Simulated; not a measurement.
A free-standing 1T monolayer of TiSe2, relaxed with r2SCAN. In-plane lattice: a = 3.556 Å, b = 3.556 Å, γ = 120.0°; thickness between the outer nuclei 3.04 Å. Around Ti lie 6 Se at 2.55 Å; around Se lie 3 Ti at 2.55 Å.

```
CELL_PARAMETERS angstrom
3.55650 0.00000 0.00000
-1.77825 3.08002 0.00000
0.00000 0.00000 30.49028
ATOMIC_POSITIONS crystal
Ti 0.00000 0.00000 0.29518
Se 0.33333 0.66667 0.34501
Se 0.66667 0.33333 0.24534
```
The sheet repeats along a and b alone.

The questions ask for values computed with a plane-wave code on this geometry. No magnetic order and no zero-point or thermal motion; the cell was built from a prototype and may be hypothetical.

Given (12×12×1 mesh): LDA gives no gap: the lowest nominally empty band dips 0.41 eV below the top of the last filled one (its bottom at M, the top at Γ), so the cell is a metal or semimetal at this level.

Task: How does the gap change from LDA to PBE (12×12×1)?

Result: With PBE the bands overlap by 0.40 eV (counted from 1, band 22 peaks at Γ and band 23 bottoms out at M): no gap.

Task: How does the gap change from LDA to PBE+SOC (12×12×1)?

Result: PBE+SOC gives no gap: the lowest nominally empty band dips 0.41 eV below the top of the last filled one (its bottom at M, the top at Γ), so the cell is a metal or semimetal at this level. Spin-orbit coupling itself accounts for -0.01 eV.

Task: How does the gap change from LDA to r2SCAN (12×12×1)?

Result: r2SCAN gives no gap: the lowest nominally empty band dips 0.18 eV below the top of the last filled one (its bottom at M, the top at Γ), so the cell is a metal or semimetal at this level.

Task: What does HSE06 give for the gap (6×6×1 mesh)?

Result: The HSE06 gap is indirect, 0.15 eV (Γ to M), below the direct gap of 0.59 eV at Γ.

Only the levels marked +SOC include spin-orbit coupling.

The meshes of the hybrids are coarse, so their gaps aren't converged to the digits shown.

Timing: 7 timed runs behind this (inputs of 3 atoms) needed 4.7 to 41 s of wall time each (median 8.3 s), on 2 threads of AMD EPYC 7R13 (Zen 3), plus one NVIDIA H100 GPU for 4 of the runs. For example: LDA single point, 4.7 s on 2 threads; PBE band structure, 6.5 s on 2 threads; r2SCAN relaxation, 8.3 s on one NVIDIA H100 GPU, with 2 threads; PBE relaxation, 8.8 s on one NVIDIA H100 GPU, with 2 threads; r2SCAN single point, 12 s on 2 threads; HSE06 single point, 41 s on one NVIDIA H100 GPU, with 2 threads. This isn't a like-for-like benchmark. The hosts were shared, and the program was a development build.
